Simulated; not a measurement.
The calculation used DFT PBE, scalar-relativistic, plane waves, PAW. All cells share a 420 eV cutoff and Γ-centred k meshes spaced at most about 0.3 Å⁻¹ (about 0.25 or finer for metals, 2π included). No spin polarisation.

All energies are static (0 K, no zero-point motion).

Compare these two cells of Ti₃Si₂N₅, each relaxed at this level.

A.

```xyz
10
Lattice="-1.4648 1.4648 10.8322 1.4648 -1.4648 10.8322 1.4648 1.4648 -10.8322" Properties=species:S:1:pos:R:3 pbc="T T T"
Ti    0.0000    0.0000    6.3530
Ti    0.0000    0.0000   15.3114
Ti    0.0000    0.0000   10.8322
Si    0.0000    0.0000   19.3798
Si    0.0000    0.0000    2.2846
N     0.0000    0.0000   17.5662
N     0.0000    0.0000    4.0982
N     0.0000    0.0000   13.0163
N     0.0000    0.0000    0.0000
N     0.0000    0.0000    8.6481
```

B.

```xyz
10
Lattice="1.4232 0.8217 12.7217 -1.4232 0.8217 12.7217 0.0000 -1.6434 12.7217" Properties=species:S:1:pos:R:3 pbc="T T T"
Ti    0.0000    0.0000    0.0000
Ti    0.0000    0.0000    7.5375
Ti    0.0000    0.0000   30.6277
Si    0.0000    0.0000   15.2922
Si    0.0000    0.0000   22.8730
N     0.0000    0.0000   27.0025
N     0.0000    0.0000   11.1627
N     0.0000    0.0000   34.5609
N     0.0000    0.0000   19.0826
N     0.0000    0.0000    3.6043
```

Question: Which is lower in energy, and by how much?

Answer: B is lower, by 163 meV/atom. A has Ti and Si ordered on rock salt sites, space group I4/mmm (No. 139), 9.3 Å³/atom and no gap on its mesh; B has Ti and Si ordered on rock salt sites, space group R-3m (No. 166), 8.9 Å³/atom and no gap. Counting N atoms around Si and Ti (those within 1.25 times the shortest such distance or 1.15 times the sum of covalent radii, 1.27 where that leaves under three; a plus sign parts nearer from farther groups; a slash parts the counts of unlike sites), A has Ti 6, Si 1+4 and B has Ti 3+3/6, Si 6. The denser one is the lower, and pressure would at first widen the difference. In A, Ti on a site of symmetry 4mm is surrounded by 4 N at 2.11 Å, 2 N at 2.25–2.30 Å and 8 Ti at 2.79–2.93 Å; Si is surrounded by 1 N at 1.81 Å, 4 N at 2.07 Å and 1 N at 2.28 Å; N on a site of symmetry 4mm is surrounded by 1 Si at 1.81 Å, 4 Ti at 2.11 Å and 1 Ti at 2.25 Å; 3 more sites not described. In B, Ti on a site of symmetry -3m is surrounded by 6 N at 2.27 Å and 6 Ti at 2.85 Å; Si is surrounded by 6 N at 1.93–1.94 Å; N on a site of symmetry 3m has 3 Si at 1.93 Å and 3 Ti at 2.27 Å; 3 more sites not described. Both come from invented guesses.

Cells relaxed within their symmetry can be saddle points.
